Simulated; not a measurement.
2 distorted cells of Cu2N, built from the fluorite structure. Computed with DFT, PBE, all-electron full-potential LAPW, scalar-relativistic valence, Dirac core shells, point nucleus (development build). Coarse mesh: 3×3×3 Γ-centred, σ = 0.15 eV (Fermi–Dirac). For a metal, stress, forces and moments on so few k-points can be far from the converged ones. Spin-restricted. The cell's electron count is odd, so a run with spin could end lower.

**Question.** Order these from lowest to highest E − TS per atom, as computed on this mesh.
A.
8.20 Å³ an atom
```yaml
crystal:
  lattice:
    - [-2.24137, 0.07606, 2.35865]
    - [-0.10099, 2.32354, 2.33372]
    - [-2.33054, 2.43764, -0.01311]
  atoms:
    - { symbol: N, position: [0.36567, 0.93333, 0.31960] }
    - { symbol: Cu, position: [0.44457, 0.12502, 0.63365] }
    - { symbol: Cu, position: [0.98766, 0.54683, 0.17763] }
```
B.
10.71 Å³ an atom
```yaml
crystal:
  lattice:
    - [-2.43660, -0.02245, 2.63785]
    - [0.02858, 2.46808, 2.64398]
    - [-2.43352, 2.45887, -0.01936]
  atoms:
    - { symbol: N, position: [0.16688, 0.12197, 0.50990] }
    - { symbol: Cu, position: [0.37752, 0.33171, 0.87650] }
    - { symbol: Cu, position: [0.85841, 0.84583, 0.29949] }
```

**Answer.** B (lowest), A (+1.02 eV an atom).

From the lowest up, pressure and r.m.s. force: 7.8 GPa, 1.89 eV/Å; 128.6 GPa, 6.34 eV/Å.
